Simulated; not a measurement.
Theory: DFT PBE, scalar-relativistic, plane waves, PAW. All cells share a 420 eV cutoff and Γ-centred k meshes spaced about 0.3 Å⁻¹ or finer (0.25 for metals, 2π included). No spin polarisation in the final relaxations.

These are static total energies at zero pressure. All come from trial cells, and lower structures may exist.

**Question.** Which of these relaxed structures of Zr2BW5 is the lowest in energy?
1.

```cif
data_structure
_symmetry_space_group_name_H-M 'I4/mmm'
_symmetry_Int_Tables_number 139
_cell_length_a 3.1630
_cell_length_b 3.1630
_cell_length_c 26.6261
_cell_angle_alpha 90.000
_cell_angle_beta 90.000
_cell_angle_gamma 90.000
_cell_volume 266.38
loop_
_atom_site_label
_atom_site_type_symbol
_atom_site_symmetry_multiplicity
_atom_site_Wyckoff_symbol
_atom_site_fract_x
_atom_site_fract_y
_atom_site_fract_z
_atom_site_occupancy
Zr1 Zr 4 e 0.00000 0.00000 0.40852 1
B1 B 2 b 0.50000 0.50000 0.00000 1
W1 W 4 e 0.50000 0.50000 0.33825 1
W2 W 4 e 0.00000 0.00000 0.28148 1
W3 W 2 a 0.00000 0.00000 0.00000 1
```

2.

```cif
data_structure
_symmetry_space_group_name_H-M 'I4/mcm'
_symmetry_Int_Tables_number 140
_cell_length_a 10.3538
_cell_length_b 10.3538
_cell_length_c 5.0995
_cell_angle_alpha 90.000
_cell_angle_beta 90.000
_cell_angle_gamma 90.000
_cell_volume 546.67
loop_
_atom_site_label
_atom_site_type_symbol
_atom_site_symmetry_multiplicity
_atom_site_Wyckoff_symbol
_atom_site_fract_x
_atom_site_fract_y
_atom_site_fract_z
_atom_site_occupancy
Zr1 Zr 8 h 0.17206 0.67206 0.00000 1
B1 B 4 a 0.00000 0.00000 0.75000 1
W1 W 16 k 0.32135 0.44004 0.00000 1
W2 W 4 b 0.00000 0.50000 0.25000 1
```

3.

```cif
data_structure
_symmetry_space_group_name_H-M 'P-3m1'
_symmetry_Int_Tables_number 164
_cell_length_a 3.1479
_cell_length_b 3.1479
_cell_length_c 15.7283
_cell_angle_alpha 90.000
_cell_angle_beta 90.000
_cell_angle_gamma 120.000
_cell_volume 134.97
loop_
_atom_site_label
_atom_site_type_symbol
_atom_site_symmetry_multiplicity
_atom_site_Wyckoff_symbol
_atom_site_fract_x
_atom_site_fract_y
_atom_site_fract_z
_atom_site_occupancy
Zr1 Zr 2 d 0.33333 0.66667 0.09453 1
B1 B 1 a 0.00000 0.00000 0.00000 1
W1 W 2 d 0.33333 0.66667 0.63136 1
W2 W 1 b 0.00000 0.00000 0.50000 1
W3 W 2 c 0.00000 0.00000 0.24536 1
```

**Answer.** 1. It has space group I4/mmm (No. 139); the next, 3, with space group P-3m1 (No. 164), lies 0.42 eV/atom higher. Counting W or Zr atoms around B (for each partner element, those within 1.25 times its shortest distance or 1.15 times the sum of covalent radii, where it is the nearest in units of that sum or under 1.3), the lowest and the next both have B 6.

Spin–orbit coupling, which can matter for W, is left out. With atoms moved at random, I4/mmm came back. Without a clear test, and held by symmetry: P-3m1 and I4/mcm. Some types were kept out of the candidates beforehand, so the set may lack a known form.

Run times: 6 of the runs behind this (PBE cell relaxation; inputs of 8 to 16 atoms) took 13 s to 6.2 min of wall time each (median 83 s), on one thread of AMD EPYC 9R45 (Zen 5). Launch command: `dft run input.yaml --threads 1 --pin off --max-ram 2560MiB --backend cpu --events-out ev --progress --plain --runs-dir out`. The hosts were shared, and the program was a development build.
